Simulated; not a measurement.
The calculation used DFT PBE, scalar-relativistic, plane waves, PAW. Settings: cutoff 420 eV, Γ-centred meshes spaced at most about 0.3 Å⁻¹, and about 0.25 Å⁻¹ or finer for metals (2π included), Gaussian smearing. Spin is collinear in cells that carry moments; the others ran without spin or lost their moments.

All energies are static (0 K, no zero-point motion).

Task: Which of these relaxed structures of TiGe4 is the lowest in energy?
A.
(no moments)
```
Ti Ge
1.0
    -2.94071    2.94071    2.94071
     2.94071   -2.94071    2.94071
     2.94071    2.94071   -2.94071
Ti Ge
1 4
Direct
  0.00000 0.00000 0.00000
  0.50000 0.50000 0.50000
  0.50000 0.00000 0.00000
  0.00000 0.00000 0.50000
  0.00000 0.50000 0.00000
```

B.
(parallel moments up to 1.7 μB)
```
Ti Ge
1.0
     4.89049    0.00000    0.00000
     0.00000    4.89049    0.00000
     0.00000    0.00000    4.89049
Ti Ge
1 4
Direct
  0.00000 0.00000 0.00000
  0.00000 0.50000 0.50000
  0.50000 0.00000 0.50000
  0.50000 0.50000 0.00000
  0.50000 0.50000 0.50000
```

C.
(no moments)
```
Ti Ge
1.0
    -1.81112    1.81112    7.35254
     1.81112   -1.81112    7.35254
     1.81112    1.81112   -7.35254
Ti Ge
1 4
Direct
  0.00000 0.00000 0.00000
  0.58569 0.58569 0.00000
  0.75000 0.25000 0.50000
  0.25000 0.75000 0.50000
  0.41431 0.41431 0.00000
```

Result: A. The next of these, C, lies 287 meV/atom higher. Forms: A Im-3m; C I4/mmm; B Pm-3m. Counting Ge atoms around Ti (those within 1.25 times the shortest such distance or 1.15 times the sum of covalent radii, 1.27 where that leaves under three; a plus sign parts nearer from farther groups; the shortest distance is added where it exceeds 1.18 times the sum of covalent radii): A has Ti 8; C has Ti 8; B has Ti 12+8 from 3.5 Å. C holds Ge–Ge nets (shortest 2.52 Å); B holds Ge–Ge bonds in all directions (shortest 2.45 Å) (bonds between like non-metal atoms; other contacts aren't counted). All come from invented guesses.

The magnetic state reached may not be the lowest. Cells relaxed within their symmetry can be saddle points. Some candidate types were left out of the draw beforehand, so a known form may be missing.
